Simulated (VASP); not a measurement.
GaBiH2: single point with PBE+D3(BJ)

GaBiH2, a slab with vacuum:

```
Ga Bi H
1.0
     4.40910    0.00000    0.00000
    -2.20455    3.81839    0.00000
     0.00000    0.00000   32.00000
Ga Bi H
1 1 2
Direct
  0.33333 0.66667 0.51406
  0.66667 0.33333 0.48594
  0.33333 0.66667 0.56188
  0.66667 0.33333 0.43000
```

The cell was built by a generator and needn't be a form met in nature.

| Property | Result |
| --- | --- |
| Program | VASP 6.6.1 |
| Task | single point |
| Functional | PBE |
| Dispersion | D3(BJ) |
| Potentials or basis | VASP PAW PBE potentials, release 64 (Ga_d, Bi_d, H) |
| Cutoff | 520 eV |
| k mesh | 6 × 6 × 1 |
| Occupations | gaussian, width 0.1 eV |
| Spin | no spin polarisation |
| Dipole correction | yes |
| Further INCAR settings | ALGO = Fast; EDIFF = 1e-06; NBANDS = 23 |

```yaml
Largest_force: 0.562 eV/Å
Band_gap_on_the_k_mesh: 0.53 eV, direct
Dispersion_energy_per_atom: -0.094 eV
```

Forces in eV/Å, atoms in the order of the input:
```
Ga   0.000  0.000 -0.562
Bi   0.000  0.000  0.021
H    0.000  0.000  0.492
H    0.000  0.000  0.050
```

Levels at points of the mesh, in eV from the valence-band top:
```
           k point  band 12  band 13  band 14  band 15  band 16  band 17  band 18  band 19
(0.00, 0.00, 0.00)    -5.89    -2.75     0.00     0.00     0.53     3.05     3.99     3.99
(0.50, 0.00, 0.00)    -6.58    -3.70    -2.64    -1.35     1.61     3.03     4.15     5.92
```

Run time: 2.2 min on 1 thread of AMD EPYC 9R45 96-Core Processor (Zen 5), with other jobs on the host, peak memory 0.69 GiB.

Caveat: spin-orbit coupling is left out, which as a rule narrows the gap of such compounds by several tenths of an eV. A hybrid or GW would open this gap; PBE tends to underestimate it.
